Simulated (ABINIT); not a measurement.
A run of ABINIT 10.8.3 (patched build) is set up as follows.

The input run.abi:

```
# Pseudopotentials
pp_dirpath "./"
pseudos "Ti.GGA_PBE-JTH.xml, As.GGA_PBE-JTH.xml"

# Structure
structure "poscar:POSCAR"
natom 2
chkprim 0
chksymtnons 0
tolsym 1.0e-6

# Plane-wave basis
ecut 15.0
pawecutdg 30.0
pawxcdev 0

# k points
kptopt 1
ngkpt 9 9 8
nshiftk 1
shiftk 0.0 0.0 0.0

# Exchange and correlation
ixc 11

# Bands and occupations
nband 18
occopt 3
tsmear 0.05 eV

# SCF cycle
nstep 100
tolvrs 1.0e-9

# Output
iomode 3
prtwf 0
prteig 0
prtebands 0
enunit 1
prtden 1
prtvha 1
prtvclmb 1
prtpot 1
```

Contents of POSCAR:

```
TiAs
1.0
    1.8268700000     -2.4281700000      0.0000000000
    1.8268700000      2.4281700000      0.0000000000
    0.0000000000      0.0000000000      3.5422300000
Ti As
1 1
Direct
    0.0000000000      0.0000000000      0.0000000000  Ti
    0.5000000000      0.5000000000      0.5000000000  As
```

Potentials or basis: JTH PAW PBE v2.0.

The run is started by

```bash
$ abinit run.abi > log 2>&1
```

Question: Estimate the band gap on the k mesh.

Answer: None (metal or under the smearing width).

Question: What does it give for the pressure?

Answer: 6.8 GPa.

Stress tensor (GPa, compression positive):
```
6.79 0.00 0.00
0.00 7.03 0.00
0.00 0.00 6.48
```

The PBE single point behind this (2 atoms in its input) needed 51 s (wall time) on one thread of Arm Neoverse V1. The host was shared with other jobs, which can slow a run.
